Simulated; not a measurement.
Free-standing sheet of LaTeI, relaxed with PBE+D3(BJ):

```
La Te I
1.0
     4.62036    0.00000    0.00000
    -2.31018    4.00135    0.00000
     0.00000    0.00000   32.00000
La Te I
1 1 1
Direct
  0.00000 0.00000 0.50448
  0.33333 0.66667 0.55404
  0.66667 0.33333 0.44148
```

All runs: unnamed code, plane waves and PAW. First level: PBE+D3(BJ), scalar-relativistic. Cutoff 420 eV; k points 9×9×1 on the computed 3-atom cell (Γ-centred); Gaussian smearing, width 0.02 eV; no spin polarisation. The sheet is isolated along c (Coulomb cut-off).

* Band gap on the sampled k points: 2.44 eV
* Least direct gap: 2.50 eV
* Ionisation potential from the Kohn-Sham band edge: 6.55 eV (top face), 5.76 eV (bottom face)
* Electron affinity from the Kohn-Sham band edge: 4.11 eV (top face), 3.32 eV (bottom face)

(1) What does PBE+D3(BJ) with spin-orbit coupling give at the same atoms (9×9×1 mesh, 420 eV)?

Empty f levels come out too low without a Hubbard U and can form the conduction band's edge or flat bands above it. The sheet is a generated trial structure of the 1T type, which may not exist.

## Answers

(1) Band gap on the sampled k points 2.20 eV; least direct gap 2.31 eV; ionisation potential from the Kohn-Sham band edge 6.30 eV (top face), 5.51 eV (bottom face); electron affinity from the Kohn-Sham band edge 4.10 eV (top face), 3.30 eV (bottom face).

Spin-orbit coupling narrows the gap by 0.23 eV: against the vacuum the valence top moves by +0.25 eV and the conduction bottom by +0.01 eV.

Wall-clock times with 3 atoms in the input: PBE+D3(BJ) single point, 70 s; PBE+D3(BJ) single point with spin-orbit coupling, 3.9 min. They ran on 2 threads of Arm Neoverse V1. Launch command: `dft run input.yaml --threads 2 --pin off --max-ram 5632MiB --backend cpu --events-out ev --progress --plain --runs-dir out`. This isn't a like-for-like benchmark. The hosts were shared with other jobs. The program was a development build.
